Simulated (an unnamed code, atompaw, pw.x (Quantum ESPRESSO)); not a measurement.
# phosphorus: does the PAW (atompaw) potential hold in the solid?

- Element: phosphorus
- Generator: atompaw 4.2.0.5
- Type: PAW
- Functional: PBE
- Relativity: scalar-relativistic
- Frozen core: [Ne]
- Valence charge: 5
- Reference configuration: 3s2 3p3
- Partial waves: 3s (bound): rc 2.05 bohr; 3s channel at 2.35 Ry: rc 1.30 bohr; 3p (bound): rc 2.05 bohr; 3p channel at 3.65 Ry: rc 2.05 bohr; 3d channel at 0.15 Ry: rc 2.05 bohr; 3d channel at 2.95 Ry: rc 1.65 bohr
- Local potential: troulliermartins scheme with l = 3 at 0 Ry, radius 1.60 bohr
- Core correction: smooth core density matched at 2.05 bohr
- Augmentation charge: sinc compensation charge, radius 1.85 bohr; PAW radius 2.05 bohr; waves and projectors: custom rrkj gramschmidtortho

Crystal test: sc P in pw.x 7.5, no spin, 13³ k-points, Fermi–Dirac smearing 0.01 Ry, cutoffs 40/400 Ry. The lattice is a test structure that the element need not adopt, and mesh and smearing are coarse.

pw.x input:

```
&control
  calculation='scf', prefix='x', pseudo_dir='./', outdir='./tmp', tstress=.true., disk_io='low'
/
&system
  ibrav=0, nat=1, ntyp=1, ecutwfc=40, ecutrho=400, nbnd=9,
  occupations='smearing', smearing='fd', degauss=0.01
/
&electrons
  conv_thr=1e-09, mixing_beta=0.4, electron_maxstep=70
/
ATOMIC_SPECIES
P 1.0 P.UPF
CELL_PARAMETERS angstrom
  2.44526365 0.00000000 0.00000000
  0.00000000 2.44526365 0.00000000
  0.00000000 0.00000000 2.44526365
ATOMIC_POSITIONS crystal
P 0.0000 0.0000 0.0000
K_POINTS automatic
13 13 13 0 0 0
```

```bash
pw.x < P.scf.in > P.scf.out
```

Problem. How does the run end?

Solution. It converges; the pressure is 0.10 GPa against 0.27 GPa from all-electron LAPW.  The log shows:

```
     iteration #  1     ecut=    40.00 Ry     beta= 0.40
     c_bands:  4 eigenvalues not converged
     c_bands:  2 eigenvalues not converged
     c_bands:  2 eigenvalues not converged
     c_bands:  2 eigenvalues not converged
     [... 31 repeated lines left out ...]
     total energy              =     -55.53216261 Ry
     estimated scf accuracy    <       0.00492458 Ry
     iteration #  2     ecut=    40.00 Ry     beta= 0.40
     total energy              =     -55.52852323 Ry
     estimated scf accuracy    <       0.00172817 Ry
     iteration #  3     ecut=    40.00 Ry     beta= 0.40
     [... 4 repeated lines left out ...]
     total energy              =     -55.52938869 Ry
     estimated scf accuracy    <       0.00010169 Ry
     iteration #  4     ecut=    40.00 Ry     beta= 0.40
     [... 44 repeated lines left out ...]
     total energy              =     -55.52972967 Ry
     estimated scf accuracy    <       0.00000648 Ry
     [... 3 iterations left out ...]
     iteration #  8     ecut=    40.00 Ry     beta= 0.40
     [... 2 repeated lines left out ...]
     total energy              =     -55.52976290 Ry
     estimated scf accuracy    <       0.00000003 Ry
     iteration #  9     ecut=    40.00 Ry     beta= 0.40
     [... 1 repeated lines left out ...]
     total energy              =     -55.52976300 Ry
     estimated scf accuracy    <       0.00000001 Ry
     iteration # 10     ecut=    40.00 Ry     beta= 0.40
     total energy              =     -55.52976301 Ry
     estimated scf accuracy    <       0.00000003 Ry
     iteration # 11     ecut=    40.00 Ry     beta= 0.40
     [... 1 repeated lines left out ...]
     the Fermi energy is    11.0247 ev
!    total energy              =     -55.52976301 Ry
     estimated scf accuracy    <          3.7E-10 Ry
     smearing contrib. (-TS)   =      -0.00128838 Ry
     convergence has been achieved in  11 iterations
          total   stress  (Ry/bohr**3)                   (kbar)     P=        0.97
```

Time and hardware: one of the runs behind this, made with atompaw, took 2.1 s on one thread of Intel Xeon Platinum 8375C. Command: `atompaw < P.input > P.log`. The host was shared, so the time is rough.
